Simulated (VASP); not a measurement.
# GaAs: elastic tensor

GaAs, F-43m (no. 216), 2 atoms in the cell. PBEsol, elastic tensor by finite differences; PAW potentials As, Ga_d (PBE set).

Geometry: relaxed with this functional.

## Input

INCAR:
```
PREC = Accurate ; ENCUT = 630
EDIFF = 1E-7 ; ISMEAR = 0
SIGMA = 0.02 ; LREAL = F
LASPH = T ; ALGO = Normal
NELM = 120 ; LWAVE = F
LCHARG = F ; GGA = PS
IBRION = 6 ; NFREE = 2
POTIM = 0.015 ; NSW = 1
ISIF = 3 ; KPAR = 2
```

KPOINTS:
```
Automatic mesh
0
Gamma
  10 10 10
  0 0 0
```

POSCAR:
```
GaAs
1.0
    0.0000000000      2.8316307741      2.8316307741
    2.8316307741      0.0000000000      2.8316307741
    2.8316307741      2.8316307741      0.0000000000
As Ga
1 1
Direct
    0.7500000000      0.7500000000      0.7500000000
    0.0000000000      0.0000000000      0.0000000000
```

Commands:
```
cat potpaw_PBE.64/As/POTCAR potpaw_PBE.64/Ga_d/POTCAR > POTCAR
mpirun -np 2 vasp_std > vasp.out
```

## Result

- Bulk modulus (GPa): 69.3
- Shear modulus (GPa): 43.2
- Lowest eigenvalue of the elastic tensor (GPa): 54.9
- Young's modulus (GPa): 107.2
- Poisson's ratio: 0.242

Elastic tensor (GPa):

|  | xx | yy | zz | yz | xz | xy |
|---|---|---|---|---|---|---|
| xx | 109.5 | 49.2 | 49.2 | -0.0 | -0.0 | 0.0 |
| yy | 49.2 | 109.5 | 49.2 | 0.0 | 0.0 | 0.0 |
| zz | 49.2 | 49.2 | 109.5 | 0.0 | -0.0 | -0.0 |
| yz | -0.0 | 0.0 | 0.0 | 54.9 | -0.0 | 0.0 |
| xz | -0.0 | 0.0 | -0.0 | -0.0 | 54.9 | -0.0 |
| xy | 0.0 | 0.0 | -0.0 | 0.0 | -0.0 | 54.9 |

Limits: the cell was relaxed beforehand at a higher cutoff and on a dense mesh; whether these settings would do for relaxing it wasn't tried.

VASP 6.6.1 took 540 s on 2 cores (Intel Xeon Platinum 8559C (Emerald Rapids)), a shared host.
